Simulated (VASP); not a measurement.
# ZnSe: density of states

ZnSe, F-43m (no. 216), 2 atoms in the cell. LDA; PAW potentials Se, Zn (LDA set).

What the run is for: density of states.

## Input

INCAR.step1:
```
GGA = CA
ISMEAR = 0
SIGMA = 0.03
LWAVE = False
LCHARG = True
NBANDS = 25
PREC = Accurate
LASPH = True
LREAL = False
ALGO = Normal
EDIFF = 1E-6
NELM = 120
GGA_COMPAT = False
ENCUT = 550
EFERMI = MIDGAP
```

INCAR.step2, as INCAR.step1 but for:
```
- ISMEAR = 0
- SIGMA = 0.03
- LCHARG = True
+ ISMEAR = -5
+ LCHARG = False
+ NEDOS = 4001
+ LORBIT = 11
+ EMIN = -11.9577
+ EMAX = 10.0423
+ ICHARG = 11
```

KPOINTS.step1:
```
k-points
0
Gamma
  7 7 7
```

KPOINTS.step2:
```
Automatic mesh
0
Gamma
  20 20 20
  0 0 0
```

POSCAR:
```
ZnSe
1.0
    0.0000000000      2.8338000000      2.8338000000
    2.8338000000      0.0000000000      2.8338000000
    2.8338000000      2.8338000000      0.0000000000
Se Zn
1 1
Direct
    0.7500000000      0.7500000000      0.7500000000
    0.0000000000      0.0000000000      0.0000000000
```

Commands (each step's output is kept before the next begins):
```
cat potpaw_LDA.64/Se/POTCAR potpaw_LDA.64/Zn/POTCAR > POTCAR
cp INCAR.step1 INCAR
cp KPOINTS.step1 KPOINTS
mpirun -np 1 vasp_std > vasp.out
cp INCAR.step2 INCAR
cp KPOINTS.step2 KPOINTS
mpirun -np 1 vasp_std > vasp.out
```

## Result

- Gap on the mesh (eV): 1.069
- Fermi level (eV): 2.042

VASP 6.6.1 took 112 s on 1 core (Intel Xeon Platinum 8259CL @ 2.50GHz (Skylake/Cascade Lake)), a shared host.
